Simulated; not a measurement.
Method: DFT PBE, scalar-relativistic, plane waves, PAW. Cutoff 420 eV, Γ-centred meshes of about 0.25 Å⁻¹ or finer for metals and 0.3 Å⁻¹ for insulators (2π included), Gaussian smearing. No spin polarisation.

Relaxed structures of Cu3B, with energies over the first row. Coordination counts Cu atoms around B (those within 1.25 times the shortest such distance or 1.15 times the sum of covalent radii; a plus sign parts nearer from farther groups).

```
#                      form            sites  V (Å³/atom)  coordination  ΔE (meV/atom)
1                     P-6m2  Cu 1f, 2h; B 1e         10.6           B 6              0
2                     P-31m      Cu 6k; B 2d         11.0           B 6             30
3                     P-3m1  Cu 1a, 2d; B 1b         11.7           B 8             47
4  Cu3Au (L1_2) type, Pm-3m      Cu 3c; B 1a         10.4          B 12            134
```

A further structure, relaxed alike:

```
Cu B
1.0
     3.69337    0.00000    0.00000
     0.00000    4.83548    0.00000
     0.00000    0.00000    4.77908
Cu B
6 2
Direct
  0.00000 0.25559 0.84342
  0.00000 0.74441 0.84342
  0.50000 0.75559 0.15658
  0.50000 0.24441 0.15658
  0.50000 0.00000 0.59960
  0.00000 0.50000 0.40040
  0.00000 0.00000 0.24390
  0.50000 0.50000 0.75610
```

Problem. Where does it fall in the ranking, and at what energy?

Solution. It falls between rows 3 and 4, 75 meV/atom above row 1, with space group Pmmn (No. 59) and 10.7 Å³/atom. Counting Cu atoms around B, this cell has B 6+4 and row 1 has B 6. Around Cu on a site of symmetry m lie 3 B at 2.23–2.28 Å and 7 Cu at 2.36–2.51 Å; Cu on a site of symmetry mm2 has 6 Cu at 2.42–2.51 Å and 4 B at 2.51–2.53 Å; B is surrounded by 6 Cu at 2.23–2.28 Å and 4 Cu at 2.51–2.53 Å.

Even the lowest cell shown lies +0.29 eV/atom against the elements' standard structures at this level. For metals, differences of a few meV/atom aren't resolved. Row 1 has imaginary phonons (to 84i cm⁻¹), so it is a saddle point at this level. Other cells relaxed within their symmetry can be saddle points. Some candidate types were left out of the draw beforehand, so a known form may be missing.

Wall-clock times, where recorded: PBE cell relaxation (5 runs, 4 to 8 atoms), 41 s to 10 min each on one thread; PBE phonon run, 24 min on 3 threads. They ran on Intel Xeon at 2.5 GHz (Skylake/Cascade Lake). Launch command of the longest: `dft run input.yaml --threads 3 --pin off --max-ram 7680MiB --backend cpu --events-out ev --progress --plain --runs-dir out`. The times give a sense of scale, and aren't a controlled comparison. The hosts were shared, so the times are rough. The program was a development build.
